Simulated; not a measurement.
Crystal: CsRe.

```
Cs Re
1.0
     0.00000    3.42230    3.42230
     3.42230    0.00000    3.42230
     3.42230    3.42230    0.00000
Cs Re
1 1
Direct
  0.25000 0.25000 0.25000
  0.50000 0.50000 0.50000
```

The cell was built by a generator and needn't be a form met in nature.

Base run:

| Property | Result |
| --- | --- |
| Program | unnamed code |
| Functional | BLYP |
| Potentials or basis | built-in PAW |
| Cutoff | 420 eV (not typed: the program's choice for these potentials) |
| k mesh | 7 × 7 × 7 |
| Occupations | fermi-dirac, width 0.05 eV |
| Spin | no spin polarisation |

Its results: band gap on the k mesh none (metal or under the smearing width); pressure 1.5 GPa.

**Question.** After a change of settings the same cell gave: band gap on the k mesh none (metal or under the smearing width); pressure -2.1 GPa. Which change was it?
A. functional from BLYP to RPBE
B. functional from BLYP to LDA
C. functional from BLYP to r2SCAN; cutoff from 420 eV (not typed: the program's choice for these potentials) to 500 eV (not typed: the program's choice for these potentials)
D. functional from BLYP to revPBE

**Answer.** C.

Caveats: spin-orbit coupling is left out, which moves the levels of the heavy elements; the PAW data sets come from PBE, with cores solved anew for the run's functional, which leaves a small shift of forces and pressure.

Runs at the PBE level aren't shown here.

Run times: 6 timed runs behind this (inputs of 2 atoms) took 5.3 to 10 s of wall time each (median 6.5 s), on 2 threads of Arm Neoverse V2. Of these: BLYP band structure, 5.3 s; RPBE band structure, 5.5 s; revPBE band structure, 7.5 s; LDA band structure, 7.6 s; r2SCAN band structure, 10 s. The times give a sense of scale, and aren't a controlled comparison. The hosts were shared, so the times are rough. The program was a development build.
